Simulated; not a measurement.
# Single run: Na2PAu

The command:

```bash
dft run input.yaml --threads 1 --pin off --max-ram 2560MiB --backend cpu --events-out ev --progress --plain --runs-dir out
```

input.yaml:

```yaml
crystal:
  lattice:
    - [4.511145, 3.676396, 0.0]
    - [4.511145, -3.676396, 0.0]
    - [0.0, 0.0, -5.679405]
  atoms:
    - { symbol: P, position: [0.2076, 0.7924, 0.75] }
    - { symbol: P, position: [0.7924, 0.2076, 0.25] }
    - { symbol: Au, position: [0.5, 0.5, 0.0] }
    - { symbol: Au, position: [0.5, 0.5, 0.5] }
    - { symbol: Na, position: [0.6614, 0.9836, 0.75] }
    - { symbol: Na, position: [0.3386, 0.0164, 0.25] }
    - { symbol: Na, position: [0.9836, 0.6614, 0.25] }
    - { symbol: Na, position: [0.0164, 0.3386, 0.75] }
  symmetry: { tolerance: 0.0003 }
kpoints:
  mp_grid: { grid: [3, 3, 3], shift: [0, 0, 0] }
magnetization:
  spin_polarized: false
scf:
  occupations: { method: methfessel_paxton, width: 0.01 }
  mixing: { algorithm: anderson, beta: 0.1, ndim: 16 }
hamiltonian:
  pseudopotentials: { kind: paw }
  xc: pbe
basis:
  ecutwfc: 420
output:
  forces: true
  stress: true
  eigenvalues: true
```

Origin of the cell: a known structure type with other elements, at an estimated volume, so it need not be a known compound.

Output (shortened):

```
Pseudopotentials: kind: paw
Pseudopotential: P, paw, valence charge 5, recommended cutoff 420 eV (normal), P.paw
Pseudopotential: Au, paw, valence charge 19, recommended cutoff 420 eV (normal), Au.paw
Pseudopotential: Na, paw, valence charge 9, recommended cutoff 420 eV (normal), Na.paw
Functional definition: PBE
  exchange = pbe_x(kappa = kappa, mu = beta*pi^2/3)
  correlation = pbe_c(beta = beta)
Crystal: 8 atoms, lattice volume = 188.383 Å³
Basis set: ecut = 420 eV, 3717 PW (Γ), exchange–correlation on 80×80×80 points (8 copies of the dense FFT grid, shifted against one another)
Bands: 51, of which v1, the nominal top of the filled ones, is band 42 counted from 1 (41 counted from 0)
Symmetry: 8 space group operations
Space group: Cmcm (ITA 63), of the structure as read, at distance tolerance 1.7e-3 Å
[… 7 lines left out …]
Initial density: superposition of atomic densities (neutral atoms: chi_scale 0, normalization atom), corrected by the library's trained network
Functional: x = pbe(κ = 0.804, μ = 0.219515), c = pbe(β = 0.066725)
SCF iter   1: F=—  HF=-33759.098340 eV  Δρ=3.20e-3  dr2=2.15e-2
SCF iter   2: F=—  HF=-33759.096627 eV  S|Δr|=    0.00e0  Δρ=2.73e-3  dr2=1.55e-2  defer=20  κ⁻¹=1.0e0(r=1)
SCF iter   3: F=—  HF=-33759.093532 eV  S|Δr|=    0.00e0  Δρ=1.12e-3  dr2=2.15e-3  defer=6  κ⁻¹=8.3e-4(r=2)
SCF iter   4: F=—  HF=-33759.093481 eV  S|Δr|=    0.00e0  Δρ=1.01e-3  dr2=1.81e-3  defer=7  κ⁻¹=3.7e-4(r=3)
SCF iter   5: F=—  HF=-33759.093300 eV  S|Δr|=    0.00e0  Δρ=2.93e-4  dr2=1.32e-4  defer=7  κ⁻¹=1.2e-6(r=4)
SCF iter   6: F=—  HF=-33759.093289 eV  S|Δr|=    0.00e0  Δρ=2.61e-4  dr2=1.11e-4  defer=7  κ⁻¹=1.2e-6(r=5)
SCF iter   7: F=—  HF=-33759.093331 eV  S|Δr|=    0.00e0  Δρ=8.43e-5  dr2=1.25e-5  defer=7  κ⁻¹=3.6e-7(r=6)
SCF iter   8: F=—  HF=-33759.093357 eV  S|Δr|=    0.00e0  Δρ=6.55e-5  dr2=8.29e-6  defer=7  κ⁻¹=3.3e-7(r=7)
SCF iter   9: F=—  HF=-33759.093356 eV  S|Δr|=    0.00e0  Δρ=2.94e-5  dr2=1.38e-6  defer=7  κ⁻¹=7.4e-8(r=8)
SCF iter  10: F=—  HF=-33759.093357 eV  S|Δr|=    0.00e0  Δρ=1.78e-5  dr2=7.56e-7  defer=7  κ⁻¹=2.1e-8(r=9)
SCF iter  11: F=-33759.093356 eV  HF=-33759.093356 eV  S|Δr|=    0.00e0  Δρ=5.69e-6  dr2=4.88e-8
SCF 1 converged in 11 iterations: F = -33759.093356 eV  dr2 = 4.88e-8
SCF converged after 11 iterations
Stability not checked: this state was not tested for a lower state beside it, because cold or Methfessel-Paxton smearing, or corrected tetrahedra, fill the levels in a way that the test cannot read (fill_not_monotonic; […]
Free energy (F): -33759.093356 eV
Harris-Foulkes:  -33759.093356 eV  (|F-HF|=2.13e-8)
Internal energy: -33759.093356 eV  (E = F + TS)
E sigma→0 (E₀):  -33759.093356 eV
Fermi energy:    6.502674 eV
--- Per-component energies (eV) ---
  E_band       = -1712.587798
  E_kinetic    = 1826.818675
  E_local      = -11872.445365  (includes V_loc(G=0)·N_el)
  E_nonlocal   = 672.863345
  E_hartree    = 4713.386957
  E_xc         = -733.071927
  E_vxc        = -869.673321  (∫ρ·V_xc dr)
  E_paw        = -21603.586792  (= ΣΔE_a)
  E_vpaw       = -896.922130  (= ΣTr[D̂ρ^β])
  E_aug_tail   = 0.002738  (compensation charges beyond the density's cutoff)
  E_ewald      = -6763.060988
  E_smearing   = 0.000000  (= −TS)
  Σ components = -33759.093356   (vs F -33759.093356, Δ=0.00e0)
--- Forces (eV/Å), atoms counted from 1 ---
  atom   1  P      0.000000     1.232915     0.000000
  atom   2  P      0.000000    -1.232915     0.000000
  atom   3  Au     0.000000     0.000000    -0.000000
  atom   4  Au     0.000000     0.000000     0.000000
  atom   5  Na    -0.032543     0.089018     0.000000
  atom   6  Na     0.032543    -0.089018     0.000000
  atom   7  Na    -0.032543    -0.089018     0.000000
  atom   8  Na     0.032543     0.089018     0.000000
  max |Σ_I F_I| component: 1.94e-16 eV/Å
--- Stress (GPa, compression-positive) ---
       -2.266305       0.000000       0.000000
        0.000000      -6.313689       0.000000
        0.000000       0.000000      -1.954453
  P = ⅓ Tr σ = -3.5115 GPa (-35.115 kbar)
```

Caveats: no spin-orbit coupling, though heavy elements are present.

Time: 5.7 s on 1 thread of Arm Neoverse V1, with other jobs on the host, peak memory 0.41 GiB, from the program's own first density.
